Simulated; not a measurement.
# NiO (element-swapped structure): how the settings move a single-point run

Aim: see which settings change the result for NiO (element-swapped structure), by how much, and at what cost.

Program: an electronic-structure code. Level of theory: reference: DFT r2SCAN, plane waves, PAW, scalar-relativistic, collinear spin. These are calculated values, not measurements.

**1. The system as given**

It takes space group Fm-3m (No. 225, cubic). The conventional cell has a = 4.248 Å, b = 4.248 Å, c = 4.248 Å, α = 90.00°, β = 90.00°, γ = 90.00°. Ni (site symmetry m-3m) is surrounded by 6 O at 2.12 Å. O (site symmetry m-3m) is surrounded by 6 Ni at 2.12 Å.

Coordinates:

```cif
data_structure
_symmetry_space_group_name_H-M 'Fm-3m'
_symmetry_Int_Tables_number 225
_cell_length_a 4.2481
_cell_length_b 4.2481
_cell_length_c 4.2481
_cell_angle_alpha 90.000
_cell_angle_beta 90.000
_cell_angle_gamma 90.000
_cell_volume 76.66
loop_
_atom_site_label
_atom_site_type_symbol
_atom_site_symmetry_multiplicity
_atom_site_Wyckoff_symbol
_atom_site_fract_x
_atom_site_fract_y
_atom_site_fract_z
_atom_site_occupancy
Ni1 Ni 4 a 0.00000 0.00000 0.00000 1
O1 O 4 b 0.50000 0.00000 0.00000 1
```

**2. The reference run**

The input, input.yaml:

```yaml
crystal:
  lattice:
    - [4.24806186, 2.12403093, 2.12403093]
    - [2.12403093, 4.24806186, 2.12403093]
    - [2.12403093, 2.12403093, 4.24806186]
  atoms:
    - { symbol: Ni, position: [0.0, 0.0, 0.0], spin: 1.6 }
    - { symbol: Ni, position: [0.5, 0.5, 0.5], spin: -1.6 }
    - { symbol: O, position: [0.25, 0.25, 0.25] }
    - { symbol: O, position: [0.75, 0.75, 0.75] }
kpoints:
  mp_grid: { grid: [7, 7, 7], shift: [0, 0, 0] }
magnetization:
  spin_polarized: true
scf:
  occupations: { method: fermi_dirac, width: 0.0355 }
hamiltonian:
  pseudopotentials: { kind: paw }
  xc: r2scan
basis:
  ecutwfc: 500
output:
  forces: true
  stress: true
  eigenvalues: true
```

The run is started by

```console
dft run input.yaml --threads 1 --pin off --max-ram 2560MiB --backend cpu --events-out ev --progress --plain --runs-dir out
```

The program printed, shortened:

```text
Warning: RAYON_NUM_THREADS=1 ignored (pool sized by the plan → 1); use --threads N
[...]
Pseudopotentials: kind: paw
Pseudopotential: Ni, paw, valence charge 18, recommended cutoff 500 eV (meta_gga), Ni.paw
Pseudopotential: O, paw, valence charge 6, recommended cutoff 500 eV (meta_gga), O.paw
Functional definition: r2SCAN
[...]
Crystal: 4 atoms, lattice volume = 38.330 Å³
Basis set: ecut = 500 eV, 1007 PW (Γ), FFT grids on a1−a3, a2−a3, a3, exchange–correlation on 96×96×160 points (64 copies of the dense FFT grid, shifted against one another)
Bands: 31, of which v1, the nominal top of the filled ones, is band 24 counted from 1 (23 counted from 0)
Symmetry: 12 space group operations
Space group: R-3m (ITA 166), of the structure as read, at distance tolerance 3.4e-5 Å
Magnetic group: BNS 166.102 (UNI 1332), of the structure as read, at distance tolerance 3.4e-5 Å
k-points: 44 of 343
[...]
Starting moments: Σ|m| = 3.2 μB on 2 of 4 sites
Starting magnetic order: antiferromagnet; a translation exchanges its spin sublattices: spin-degenerate at every k-point
[...]
SCF iter   1: F=—  HF=-12824.111429 eV  |F-HF|=—  |Δ(HF+E_count)|=         —  Δρ=1.28e-1 (↑1.28e-1 ↓1.28e-1)  dr2=1.50e1  dr2_τ=2.65e-2  dr2_m=4.85e-1  M=0.000 μB ∫|m|=2.665 μB  β_m=0.30  ethr=3.10e-3  ⟨swp⟩=5.2  Hψ=4994  notcnv=0
[...]
SCF iter  13: F=-12827.129721 eV  HF=-12827.129721 eV  |F-HF|=3.03e-8  |Δ(HF+E_count)|=   2.53e-8  Δρ=9.93e-6 (↑9.93e-6 ↓9.93e-6)  dr2=4.15e-8  dr2_τ=5.71e-10  dr2_m=2.15e-8  M=0.000 μB ∫|m|=3.495 μB  ethr=3.23e-11  ⟨swp⟩=8.9  Hψ=6913  notcnv=0
[...]
this state was not tested for a lower state beside it, because the mixer in use, unlike msr1, does not test its closes by its own steps (another_mixer; see scf.mixing.algorithm and scf.lower_state_search)
SCF converged after 13 iterations
Magnetization: 0.0000 μB (24.0000 up, 24.0000 down)
Absolute magnetization: 3.4916 μB (∫|ρ↑−ρ↓|, with the PAW one-centre terms)
Spin contamination: 1.8288 ħ² per cell (⟨S²⟩ above its minimum at these occupations)
Per-site moments (μB) at R_I (Å): [(1.5941252607886804, 0.876162758625), (-1.5941252607886804, 0.876162758625), (2.1023127106666055e-16, 0.876162758625), (-2.0202111490207938e-16, 0.876162758625)]
Free energy (F): -12827.129721 eV
[...]
E sigma→0 (E₀):  -12827.129721 eV
Fermi energy:    13.479538 eV
[...]
--- Forces (eV/Å), atoms counted from 1 ---
  atom   1  Ni    -0.00000000    -0.00000000     0.00000000
  atom   2  Ni     0.00000000     0.00000000    -0.00000000
  atom   3  O     -0.00000000    -0.00000000    -0.00000000
  atom   4  O      0.00000000     0.00000000     0.00000000
[...]
--- Stress (GPa, compression-positive) ---
      -11.571586      -0.168700      -0.168700
       -0.168700     -11.571586      -0.168700
       -0.168700      -0.168700     -11.571586
  P = ⅓ Tr σ = -11.5716 GPa (-115.716 kbar)
--- Band table (eV; the first three rows and the last of 88) ---
[...]
```

It took 12 s on 1 thread of AMD EPYC 7R13 (Zen 3), shared host; peak memory 0.55 GiB.

**3. Changed: pseudopotentials.kind nc, pseudopotentials.accuracy standard, hubbard.sites [{species: Ni, l: d, u_eff: 2.0}], hubbard.double_counting fll**

input.yaml, as its differences from that of step 2:

```diff
@@ -17,4 +17,5 @@
 hamiltonian:
-  pseudopotentials: { kind: paw }
+  pseudopotentials: { kind: nc, accuracy: standard }
   xc: r2scan
+  hubbard: { sites: [{ species: Ni, l: d, u_eff: 2.0 }], double_counting: fll }
 basis:
```

The run is started by

```console
dft run input.yaml --threads 1 --pin off --max-ram 2560MiB --backend cpu --events-out ev --progress --plain --runs-dir out
```

The program printed, shortened:

```text
Warning: basis.ecutwfc = 500 eV is below the records' recommended 1333.357926 eV, and the density's cutoff is lower with it unless basis.ecutrho_ratio is high enough to keep the records' density cutoff: compare with a run at a higher cutoff
Warning: hamiltonian.xc reads the kinetic-energy density τ on the library's norm-conserving files, and those of Ni, O were made for PBE. This build holds files of Ni, O that were made for r²SCAN, which a deck under this functional can read where it names no table [...]
Warning: RAYON_NUM_THREADS=1 ignored (pool sized by the plan → 1); use --threads N
[...]
Pseudopotentials: kind: nc
Pseudopotential: Ni, nc, valence charge 18, recommended cutoff 1333.357926 eV (normal), Ni.nc.paw (PseudoDojo's, or run here from an input of PseudoDojo's; its table is named by hamiltonian.pseudopotentials.accuracy)
Pseudopotential: O, nc, valence charge 6, recommended cutoff 1142.878222 eV (normal), O.nc.paw (PseudoDojo's, or run here from an input of PseudoDojo's; its table is named by hamiltonian.pseudopotentials.accuracy)
[... 1 set-up line as earlier in the session ...]
[...]
Crystal: 4 atoms, lattice volume = 38.330 Å³
[...]
this state was not tested for a lower state beside it, because the mixer in use, unlike msr1, does not test its closes by its own steps (another_mixer; see scf.mixing.algorithm and scf.lower_state_search)
SCF converged after 14 iterations
Magnetization: 0.0000 μB (24.0000 up, 24.0000 down)
Absolute magnetization: 3.5353 μB (∫|ρ↑−ρ↓|)
Spin contamination: 1.8666 ħ² per cell (⟨S²⟩ above its minimum at these occupations)
Per-site moments (μB) at R_I (Å): [(1.5812739233645465, 0.876162758625), (-1.5812739233645465, 0.876162758625), (1.5647424913970252e-16, 0.876162758625), (-1.5608161917774106e-16, 0.876162758625)]
Free energy (F): -9881.791347 eV
[...]
E sigma→0 (E₀):  -9881.791347 eV
Fermi energy:    13.577320 eV
[...]
--- Forces (eV/Å), atoms counted from 1 ---
  atom   1  Ni    -0.00000000    -0.00000000     0.00000000
  atom   2  Ni     0.00000000     0.00000000     0.00000000
  atom   3  O     -0.00000000    -0.00000000    -0.00000000
  atom   4  O      0.00000000     0.00000000     0.00000000
[...]
--- Stress (GPa, compression-positive) ---
      -25.860680      -0.184190      -0.184190
       -0.184190     -25.860680      -0.184190
       -0.184190      -0.184190     -25.860680
  P = ⅓ Tr σ = -25.8607 GPa (-258.607 kbar)
--- Band table (eV; the first three rows and the last of 88) ---
[...]
Occupation matrices written to <dir>
```

Wall time 8.1 s (1 thread of AMD EPYC 7R13 (Zen 3), shared host); peak memory 0.5 GiB.

Total energies don't compare across a change of potentials; the pressure goes from -11.6 to -25.9 GPa and the gap on the mesh goes from 2.47 to 1.84 eV. The Hubbard U changed too. The cutoff is far under what these potentials recommend, so these values carry a basis error that can be large. Cost: 14 SCF cycles against 13, 8.1 s against 12 s.

**4. Changing settings: xc revpbe, hubbard.sites [{species: Ni, l: d, u_eff: 1.0}], hubbard.double_counting fll, accuracy low**

input.yaml, as its differences from that of step 2:

```diff
@@ -18,3 +18,4 @@
   pseudopotentials: { kind: paw }
-  xc: r2scan
+  xc: revpbe
+  hubbard: { sites: [{ species: Ni, l: d, u_eff: 1.0 }], double_counting: fll }
 basis:
@@ -25 +26,2 @@
   eigenvalues: true
+accuracy: low
```

The run is started by

```console
dft run input.yaml --threads 1 --pin off --max-ram 2560MiB --backend cpu --events-out ev --progress --plain --runs-dir out
```

The program printed:

```text
Warning: RAYON_NUM_THREADS=1 ignored (pool sized by the plan → 1); use --threads N
basis.fft_grid_basis auto: the FFT boxes are laid along the combinations [[1, 0, -1], [0, 1, -1], [0, 0, 1]] of the cell's own vectors, 3.004, 3.004 and 5.203 Å long. The dense box has 24×24×40 points. Along the cell's own vectors, as sized, it would have 40×40×40, 2.78 times as many. Of the 12 symmetry operations that the crystal satisfies within crystal.symmetry.tolerance (time reversal apart; of a slab, those that keep its plane) the dense box along the cell's own vectors carries 12, and the one as laid loses 8 of those. basis.fft_grid_basis: typed keeps the cell's own vectors: state it where this run's energies or levels are differenced outside the engine with another run's, or held beside a run that keeps those vectors.
Ni: projections on atomic orbitals take those of the free atom [Ne] 3s2 3p6 3d8 4s2, of charge +0.00 (hamiltonian.pseudopotentials.projection_atoms); the dataset's partial waves leave at most 1.6e-6 of an orbital's norm unspanned inside its sphere
O: projections on atomic orbitals take those of the free atom [He] 2s2 2p4, of charge +0.00 (hamiltonian.pseudopotentials.projection_atoms); the dataset's partial waves leave at most 1.9e-8 of an orbital's norm unspanned inside its sphere
Engine: dft, x86_64-unknown-linux-gnu
[... 1 set-up line as earlier in the session ...]
Pseudopotential: Ni, paw, valence charge 18, recommended cutoff 420 eV (normal), Ni.paw
Pseudopotential: O, paw, valence charge 6, recommended cutoff 420 eV (normal), O.paw
Functional definition: revPBE
  parameter kappa = 1.245
  parameter beta = 0.06672455060314922
  exchange = pbe_x(kappa = kappa, mu = beta*pi^2/3)
  correlation = pbe_c(beta = beta)
Crystal: 4 atoms, lattice volume = 38.330 Å³
Basis set: ecut = 500 eV, 1007 PW (Γ), FFT grids on a1−a3, a2−a3, a3, exchange–correlation on 48×48×80 points (8 copies of the dense FFT grid, shifted against one another)
Bands: 31, of which v1, the nominal top of the filled ones, is band 24 counted from 1 (23 counted from 0)
[... 2 set-up lines as earlier in the session ...]
Magnetic group: BNS 166.102 (UNI 1332), of the structure as read, at distance tolerance 3.4e-5 Å
k-points: 44 of 343
Non-local potential: Ni, projectors of the file, l = 0: 3, l = 1: 2, l = 2: 3, l = 3: 1
Non-local potential: O, projectors of the file, l = 0: 2, l = 1: 2, l = 2: 1
PAW form: soft (Blöchl's): semilocal exchange-correlation on the pseudo side does not see the compensation charge
PAW frozen core: Ni, regenerated for the run's functional, and the local potential with it (the file was generated under x = pbe(κ = 0.804, μ = 0.2195149727645171), c = pbe(β = 0.06672455060314922))
PAW frozen core: O, regenerated for the run's functional, and the local potential with it (the file was generated under x = pbe(κ = 0.804, μ = 0.2195149727645171), c = pbe(β = 0.06672455060314922))
PAW one-centre angular grid: Ni, 590 points (default); XC on 64 Gauss nodes
PAW one-centre angular grid: O, 110 points (default); XC on 64 Gauss nodes
Initial density: superposition of atomic densities (chi_scale 0.1, normalization cell, long waves kept (reshape's long-wave potential 0.00 eV rms))
Starting moments: Σ|m| = 3.2 μB on 2 of 4 sites
Starting magnetic order: antiferromagnet; a translation exchanges its spin sublattices: spin-degenerate at every k-point
Initial wavefunctions: pseudopotential atomic-orbital guess
Functional: x = revpbe(κ = 1.245, μ = 0.2195149727645171), c = pbe(β = 0.06672455060314922)
SCF iter   1: F=—  HF=-12827.594887 eV  |F-HF|=—  |Δ(HF+E_count)|=         —  Δρ=2.69e-1 (↑2.69e-1 ↓2.69e-1)  dr2=6.51e1  dr2_m=6.26e0  M=0.000 μB ∫|m|=0.655 μB  β_m=0.30  ethr=3.10e-3  ⟨swp⟩=5.0  Hψ=5004  notcnv=0
preconditioner: auto → Kerker (q_TF=auto, 2.833 Å⁻¹)  [metal: Δε(μ)=0.022 eV  Ē_g=12.899 eV  σ=0.035 eV  W_gap=0.15  n_scr=16 (ndim 8)  ℏωp=33.9 eV  f_vac=0.000  D(μ)=3.64/eV (n_scr^D=36)]
spin=Collinear: Kerker preconditioning applied to the charge; magnetization (m = ρ↑ − ρ↓) channel mixes plain (no charge-response kernel on spin).
SCF iter   2: F=—  HF=-12820.583190 eV  |F-HF|=—  |Δ(HF+E_count)|=    7.01e0  Δρ=6.79e-2 (↑6.79e-2 ↓6.79e-2)  dr2=1.43e0  dr2_m=4.79e-1  M=0.000 μB ∫|m|=2.555 μB  β_m=1.00  ethr=3.10e-3  ⟨swp⟩=4.1  Hψ=3693  notcnv=0  defer=66
preconditioner: auto → none  [insulator: Δε(μ)=0.359 eV  Ē_g=11.812 eV  σ=0.035 eV  W_gap=0.98  n_scr=16 (ndim 8)  ℏωp=33.9 eV  f_vac=0.000  D(μ)=0.06/eV (n_scr^D=0)  ε∞_Penn≈9.3]
SCF iter   3: F=—  HF=-12820.201007 eV  |F-HF|=—  |Δ(HF+E_count)|=   3.82e-1  Δρ=3.24e-2 (↑3.24e-2 ↓3.24e-2)  dr2=3.11e-1  dr2_m=3.89e-2  M=0.000 μB ∫|m|=2.752 μB  β_m=1.00  ethr=2.98e-3  ⟨swp⟩=4.0  Hψ=3191  notcnv=0  defer=55
SCF iter   4: F=—  HF=-12820.536515 eV  |F-HF|=—  |Δ(HF+E_count)|=   3.36e-1  Δρ=1.44e-2 (↑1.44e-2 ↓1.44e-2)  dr2=1.72e-1  dr2_m=1.00e-2  M=0.000 μB ∫|m|=2.841 μB  β_m=0.30  ethr=6.49e-4  ⟨swp⟩=3.2  Hψ=3012  notcnv=0  defer=65
Mixer restart at iter 4: flushing history
spin-set hold released at iteration 4 (site moments contracting): the magnetisation degrees of freedom join the quasi-Newton model from the next iteration; the mixer history was flushed
SCF iter   5: F=—  HF=-12820.799548 eV  |F-HF|=—  |Δ(HF+E_count)|=   2.63e-1  Δρ=2.57e-2 (↑2.57e-2 ↓2.57e-2)  dr2=3.02e-1  dr2_m=1.37e-1  M=0.000 μB ∫|m|=3.106 μB  β_m=0.38  ethr=3.59e-4  ⟨swp⟩=3.9  Hψ=2868  notcnv=0  defer=75
SCF iter   6: F=—  HF=-12820.987104 eV  |F-HF|=—  |Δ(HF+E_count)|=   1.88e-1  Δρ=1.33e-2 (↑1.33e-2 ↓1.33e-2)  dr2=1.14e-1  dr2_m=2.26e-2  M=0.000 μB ∫|m|=3.026 μB  β_m=0.11  ethr=3.59e-4  ⟨swp⟩=3.2  Hψ=2560  notcnv=0  defer=87
SCF iter   7: F=—  HF=-12821.063377 eV  |F-HF|=—  |Δ(HF+E_count)|=   7.63e-2  Δρ=1.08e-2 (↑1.08e-2 ↓1.08e-2)  dr2=5.75e-3  dr2_m=3.69e-2  M=0.000 μB ∫|m|=3.139 μB  β_m=0.45  ethr=2.37e-4  ⟨swp⟩=2.7  Hψ=1730  notcnv=0  defer=92
SCF iter   8: F=—  HF=-12821.135286 eV  |F-HF|=—  |Δ(HF+E_count)|=   7.19e-2  Δρ=1.70e-3 (↑1.70e-3 ↓1.70e-3)  dr2=7.66e-5  dr2_m=9.88e-4  M=0.000 μB ∫|m|=3.261 μB  β_m=0.54  ethr=1.20e-5  ⟨swp⟩=3.0  Hψ=2609  notcnv=0  defer=92
SCF iter   9: F=—  HF=-12821.135532 eV  |F-HF|=—  |Δ(HF+E_count)|=   2.46e-4  Δρ=2.39e-4 (↑2.39e-4 ↓2.39e-4)  dr2=1.05e-5  dr2_m=1.59e-5  M=0.000 μB ∫|m|=3.266 μB  β_m=0.51  ethr=1.60e-7  ⟨swp⟩=2.0  Hψ=2562  notcnv=0  defer=92
SCF iter  10: F=—  HF=-12821.135534 eV  |F-HF|=—  |Δ(HF+E_count)|=   2.14e-6  Δρ=9.17e-5 (↑9.17e-5 ↓9.17e-5)  dr2=9.19e-7  dr2_m=2.44e-6  M=0.000 μB ∫|m|=3.267 μB  β_m=0.67  ethr=2.20e-8  ⟨swp⟩=2.0  Hψ=2269  notcnv=0  defer=92
SCF iter  11: F=—  HF=-12821.135537 eV  |F-HF|=—  |Δ(HF+E_count)|=   2.31e-6  Δρ=7.13e-5 (↑7.13e-5 ↓7.13e-5)  dr2=3.86e-7  dr2_m=1.67e-6  M=0.000 μB ∫|m|=3.268 μB  β_m=0.83  ethr=1.91e-9  ⟨swp⟩=2.1  Hψ=2310  notcnv=0  defer=92
SCF iter  12: F=—  HF=-12821.135537 eV  |F-HF|=—  |Δ(HF+E_count)|=   4.70e-7  Δρ=1.77e-5 (↑1.77e-5 ↓1.77e-5)  dr2=3.03e-8  dr2_m=1.01e-7  M=0.000 μB ∫|m|=3.268 μB  β_m=0.90  ethr=2.08e-10  ⟨swp⟩=9.5  Hψ=6816  notcnv=0
SCF iter  13: F=-12821.135537 eV  HF=-12821.135537 eV  |F-HF|=1.20e-10  |Δ(HF+E_count)|=   3.08e-8  Δρ=1.58e-6 (↑1.58e-6 ↓1.58e-6)  dr2=2.57e-10  dr2_m=7.93e-10  M=0.000 μB ∫|m|=3.268 μB  ethr=6.32e-11  ⟨swp⟩=3.7  Hψ=3807  notcnv=0
SCF 1 converged in 13 iterations: F = -12821.135537 eV  dr2 = 2.57e-10
SCF converged after 13 iterations
Magnetization: 0.0000 μB (24.0000 up, 24.0000 down)
Absolute magnetization: 3.2660 μB (∫|ρ↑−ρ↓|, with the PAW one-centre terms)
Spin contamination: 1.7048 ħ² per cell (⟨S²⟩ above its minimum at these occupations)
Per-site moments (μB) at R_I (Å): [(1.4875062038458173, 0.876162758625), (-1.4875062038458173, 0.876162758625), (2.5155967411244954e-16, 0.876162758625), (-2.4220849093080673e-16, 0.876162758625)]
Free energy (F): -12821.135537 eV
Harris-Foulkes:  -12821.135537 eV  (|F-HF|=1.20e-10)
Internal energy: -12821.135537 eV  (E = F + TS)
E sigma→0 (E₀):  -12821.135537 eV
Fermi energy:    13.453080 eV
--- Per-component energies (eV) ---
  E_band       = -702.239243
  E_kinetic    = 899.773806
  E_local      = -8170.809109  (includes V_loc(G=0)·N_el)
  E_nonlocal   = 1385.994229
  E_hartree    = 3363.133483
  E_xc         = -311.372796
  E_vxc        = -398.680781  (∫ρ·V_xc dr)
  E_hubbard    = 0.423287  (on-site DFT+U / exact-exchange correction)
  E_vhub       = -7.563094  (the Hubbard potential's part of the band-sum identity)
  E_paw        = -3595.445384  (= ΣΔE_a)
  E_vpaw       = -1137.222350  (= ΣTr[D̂ρ^β])
  E_aug_tail   = 0.002406  (compensation charges beyond the density's cutoff)
  E_ewald      = -6392.741549
  E_core_change = -0.093911  (= ΣΔE_core)
  E_smearing   = -0.000000  (= −TS)
  E_closure    = -0.000000  (closes the sum)
  Σ components = -12821.135537   (vs F -12821.135537, Δ=0.00e0)
--- Forces (eV/Å), atoms counted from 1 ---
  atom   1  Ni    -0.00000000    -0.00000000    -0.00000000
  atom   2  Ni     0.00000000    -0.00000000    -0.00000000
  atom   3  O      0.00000000     0.00000000     0.00000000
  atom   4  O     -0.00000000    -0.00000000    -0.00000000
  max |Σ_I F_I| component: 1.45e-28 eV/Å
--- Stress (GPa, compression-positive) ---
       -1.168185      -0.154528      -0.154528
       -0.154528      -1.168185      -0.154528
       -0.154528      -0.154528      -1.168185
  P = ⅓ Tr σ = -1.1682 GPa (-11.682 kbar)
--- Band table (eV; the first three rows and the last of 88) ---
  k-point 0 ↑: bands = ["-91.0560", "-89.1191", "-51.3936", "-51.3777", "-51.3777", "-49.4948", "-49.4823", "-49.4823", "-6.2448", "-4.9869", "5.8427", "8.1043", "8.1043", "10.5994", "10.5994", "10.7190", "10.9604", "10.9604", "10.9652", "11.1632", "11.1632", "12.0282", "12.0282", "12.1846", "14.9226", "15.1461", "15.1461", "19.0807", "23.2794", "27.3567", "27.3567"]
  k-point 1 ↑: bands = ["-91.0557", "-89.1188", "-51.3932", "-51.3810", "-51.3785", "-49.4943", "-49.4860", "-49.4832", "-6.0548", "-4.9564", "6.1796", "8.0148", "8.1602", "9.2983", "10.0554", "10.0593", "10.6584", "11.1054", "11.1861", "11.3451", "11.7254", "12.1154", "12.1653", "12.2955", "14.6661", "15.0555", "16.2186", "20.1914", "23.0088", "25.9279", "27.8070"]
  k-point 2 ↑: bands = ["-91.0551", "-89.1181", "-51.3921", "-51.3885", "-51.3804", "-49.4944", "-49.4932", "-49.4853", "-5.5880", "-4.8880", "6.9188", "7.5905", "7.8537", "8.2520", "9.1026", "9.5278", "10.5863", "11.1801", "11.3083", "11.6577", "11.7608", "11.9777", "12.3090", "12.4229", "14.5421", "14.8919", "18.4324", "22.1268", "22.3963", "24.1792", "25.8516"]
  k-point 43 ↓: bands = ["-91.0557", "-89.1188", "-51.3931", "-51.3810", "-51.3785", "-49.4944", "-49.4860", "-49.4832", "-5.5879", "-5.4976", "7.3163", "7.6725", "8.3910", "8.9515", "9.1590", "9.6139", "10.5737", "10.8736", "11.5076", "11.5781", "11.7259", "11.9455", "12.3309", "12.3925", "14.4021", "14.9544", "18.4308", "18.5915", "25.3706", "25.8518", "26.8844"]
Occupation matrices written to <dir>
```

Wall time 6.7 s (1 thread of AMD EPYC 7R13 (Zen 3), shared host); peak memory 0.48 GiB.

A change of functional puts the total energy on another scale; the pressure goes from -11.6 to -1.2 GPa, the gap on the mesh goes from 2.47 to 1.64 eV and the absolute moment goes from 3.49 to 3.27 μB. The Hubbard U and accuracy level changed too. Cost: 6.7 s against 12 s.

[end of part 1 of 2]
